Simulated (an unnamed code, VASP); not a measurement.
## Co in VASP and in the unnamed code

Contents of INCAR:

```
SYSTEM = Co
PREC = Accurate
ENCUT = 520
EDIFF = 1E-6
ISMEAR = -1
SIGMA = 0.1
LREAL = .False.
LASPH = .True.
NELM = 60
ALGO = Normal
ISIF = 2
LWAVE = .False.
LCHARG = .False.
GGA = RP
NBANDS = 10
```

File KPOINTS:

```
regular mesh
0
Gamma
  18 18 18
  0 0 0
```

The input POSCAR:

```
Co
1.0
   -1.3943785207      1.3943785207      1.3943785207
    1.3943785207     -1.3943785207      1.3943785207
    1.3943785207      1.3943785207     -1.3943785207
Co
1
Direct
    0.0000000000      0.0000000000      0.0000000000
```

Input for the unnamed code:

```yaml
crystal:
  lattice:
    - [-1.3943785207, 1.3943785207, 1.3943785207]
    - [1.3943785207, -1.3943785207, 1.3943785207]
    - [1.3943785207, 1.3943785207, -1.3943785207]
  atoms:
    - { symbol: Co, position: [0.0, 0.0, 0.0] }
hamiltonian:
  xc: rpbe
  pseudopotentials:
    kind: paw
    paw:
      Co: "pseudopotentials/Co.paw"
basis:
  ecutwfc: 420
  fft_grid_basis: typed
kpoints:
  mp_grid: { grid: [18, 18, 18], shift: [0, 0, 0] }
magnetization:
  spin_polarized: false
scf:
  occupations: { method: fermi_dirac, width: 0.1 }
  lower_state_search: "off"
output:
  stress: true
```

Alike in both runs: task single point; functional RPBE; k mesh 18 × 18 × 18; occupations fermi-dirac, width 0.1 eV; no spin polarisation.

|  | VASP | unnamed code |
| --- | --- | --- |
| version | VASP 6.6.1 | unnamed code |
| potentials or method | VASP PAW PBE potentials, release 64 (Co) | plane waves (420 eV) with PAW, scalar-relativistic |
| plane-wave cutoff (eV) | 520 | 420 |
| valence electrons in the cell | 9 | 17 |

VASP gave:

```
pressure (GPa) : -0.5
```

Task: What did the unnamed code give for the same quantities?

Result: Pressure (GPa): 0.0.

The functional is the same, so the differences come from potentials, cutoffs and numerics. The two sets of potentials don't hold the same shells in valence.

Caveats: the PAW data sets were made with another functional, which shifts forces and pressure a little (VASP); the run has no spin polarisation. Spin polarisation is off, so any magnetic state and its effect on volume and gap are missing.

How long it took:

- unnamed code: 1.1 s of wall time on 2 threads of an Arm Neoverse V1, started by `dft run input.yaml --threads 2 --pin off --max-ram 5120MiB --backend cpu --events-out ev --progress --plain --runs-dir out`.

Each run was timed once on a shared host, so it is rough. A time includes anything else that the run computed. The unnamed code was a development build.
